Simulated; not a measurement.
## Zn started on a Hf site in monoclinic HfO2, 96 atoms, charge −2 (first site at 0.639, 0.521, 0.604 in fractions of the cell)

All numbers come from an electronic-structure code (PAW, plane waves, no spin–orbit coupling) at the single k point (¼, ¼, ¼) without its symmetry partners. The atoms were relaxed with PBEsol in a fixed cell; other functionals are single points on those atoms unless said otherwise. The valence top and gap of the host come from its small cell on a dense mesh, with the band extrema sought between the mesh points, lined up by the mean potential, PBEsol gap 3.97 eV, HSE06 gap 5.67 eV, r²SCAN gap 4.58 eV. The charge correction uses an assumed dielectric constant of 18.

Cell: a = 10.192 Å, b = 10.353 Å, c = 10.541 Å, α = 90.00°, β = 99.61°, γ = 90.00°.

Nearest atoms after relaxation, from the placed atom (for vacancies from the middle of the vacant sites): O at 1.99 Å, O at 2.03 Å, O at 2.15 Å, O at 2.19 Å, O at 2.32 Å, O at 2.35 Å, O at 2.51 Å, Hf at 3.17 Å.

Chemical potentials μ are those of reference phases of the elements at zero temperature by the same functional (the usual solids, diamond for C, grey Sn, and the molecules H2, N2, O2, F2, Cl2, Br2 and S8).

| functional | E(defect) − E(host) − Σ nμ + q·E_VBM (eV) | monopole (eV) | alignment (eV) | formation energy at E_F = VBM (eV) | moment (μB) | wall time, shared host |
| --- | --- | --- | --- | --- | --- | --- |
| PBEsol | 10.05 | 0.44 | 0.43 | 10.92 | 0 (no spin) | 12 s on NVIDIA GB300 (relaxation) |
| HSE06 | 12.26 | 0.44 | 0.46 | 13.16 | 0 (no spin) | 82 s on NVIDIA GB300 |
| r²SCAN | 10.80 | 0.44 | 0.44 | 11.68 | 0 (no spin) | 8.2 s on NVIDIA GB300 |

HSE06 one-electron levels near the gap (the ten most localised at most), from the host's valence top, not corrected for the charge's images:

```csv
level (eV),spin,filling,atoms sharing it,element of the atom with most weight
-0.26,both,2.00,15.1,O
-0.18,both,2.00,29.8,spread
-0.12,both,2.00,20.3,O
-0.04,both,2.00,11.5,O
5.82,both,0.00,52.4,spread
5.92,both,0.00,58.3,spread
```

r²SCAN one-electron levels near the gap (the ten most localised at most), from the host's valence top, not corrected for the charge's images:

| level (eV) | spin | filling | atoms sharing it | element of the atom with most weight |
| --- | --- | --- | --- | --- |
| -0.29 | both | 2.00 | 16.8 | O |
| -0.20 | both | 2.00 | 23.9 | O |
| -0.17 | both | 2.00 | 28.9 | spread |
| -0.08 | both | 2.00 | 21.0 | O |
| 0.02 | both | 2.00 | 8.8 | O |
| 4.71 | both | 0.00 | 51.6 | spread |
| 4.80 | both | 0.00 | 58.2 | spread |

All elements are taken at their own reference at once; growth conditions shift these energies, within the limits that competing phases set.

One k point and a cell of this size can leave errors of several tenths of an eV in such numbers.
